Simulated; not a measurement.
Al2Ga3Sb3: a bulk modulus from differences

The structure comes from a proposed guess, relaxed at this level; another structure or a mixture of phases may lie lower.

Theory: DFT PBE, scalar-relativistic, plane waves, PAW. The final run on the 8-atom cell used 420 eV, a Γ-centred 8×8×4 mesh, 0.10 eV smearing and no spin polarisation.

```
Al Ga Sb
1.0
     4.29839    0.00000    0.00000
     0.00000    4.29839    0.00000
     0.00000    0.00000   12.63332
Al Ga Sb
2 3 3
Cartesian
  2.1492 0.0000 11.0384
  0.0000 2.1492 1.5949
  0.0000 2.1492 7.8319
  0.0000 0.0000 6.3167
  2.1492 0.0000 4.8014
  2.1492 2.1492 3.1957
  2.1492 2.1492 9.4376
  0.0000 0.0000 0.0000
```

The cell was set to several volumes, with shape and atoms relaxed at each where symmetry leaves them free. Pressure is positive in compression, and energies count from the lowest row. No row has a gap on its mesh.

```tsv
row	V (Å³/atom)	P (GPa)	ΔE (meV/atom)
1	25.676	7.07	68.2
2	26.551	?	?
3	27.426	2.92	15.0
4	28.302	1.33	3.6
5	29.177	0.01	0.0
6	30.052	-1.10	3.1
7	30.928	-2.03	11.8
8	32.095	-3.01	30.3
```

Question: Find B = −V·ΔP/ΔV from rows 4 and 6 and from rows 1 and 3, and from the two its slope B′ and its value B0 at zero pressure.

Answer: Rows 4 and 6 give −(28.302 + 30.052)/2 × (-1.10 − (1.33))/(30.052 − 28.302) = 40.5 GPa at a mean pressure of 0.11 GPa. Rows 1 and 3 give −(25.676 + 27.426)/2 × (2.92 − (7.07))/(27.426 − 25.676) = 63.0 GPa at a mean pressure of 5.00 GPa. So B′ = (63.0 − 40.5)/(5.00 − (0.11)) = 4.60 and B0 = 40.5 − 4.60 × (0.11) = 40.0 GPa. A third-order Birch–Murnaghan fit to all the energies gives B0 = 40.3 GPa and B′ = 4.9.

Question: Estimate the pressure and energy of row 2.

Answer: From row 5, V0 = 29.177 × (1 + (0.01)/40.0) = 29.184 Å³/atom. Murnaghan's form P = (B0/B′)·[(V0/V)^B′ − 1] gives (40.0/4.60) × [(29.184/26.551)^4.60 − 1] = 4.74 GPa; the computed pressure is 4.81 GPa, so the estimate is off by -0.07 GPa. The work of compression from row 3, with the mean of the two pressures, gives ΔE = 15.0 + (4.74 + 2.92)/2 × (27.426 − 26.551)/160.2 × 1000 = 35.9 meV/atom (1 eV/Å³ = 160.2 GPa); the computed value is 35.9 meV/atom.

Spin–orbit coupling, which can matter for Sb, is left out. All volumes keep the k mesh of the relaxed cell. A later test with randomly moved atoms came back to the same energy, though modes that don't fit the test's cell weren't probed.

Wall time of the runs with 8 atoms in the input, where recorded: PBE fixed-volume relaxation (7 runs), 3.2 to 4.1 min each; PBE cell relaxation (2 runs), 50 s to 6 min each. They ran on one thread of Arm Neoverse V2. Launch command: `dft run input.yaml --threads 1 --pin off --max-ram 2560MiB --backend cpu --events-out ev --progress --plain --runs-dir out`. Each time covers all that its run computed. The hosts were shared, so the times are rough. The program was a development build.
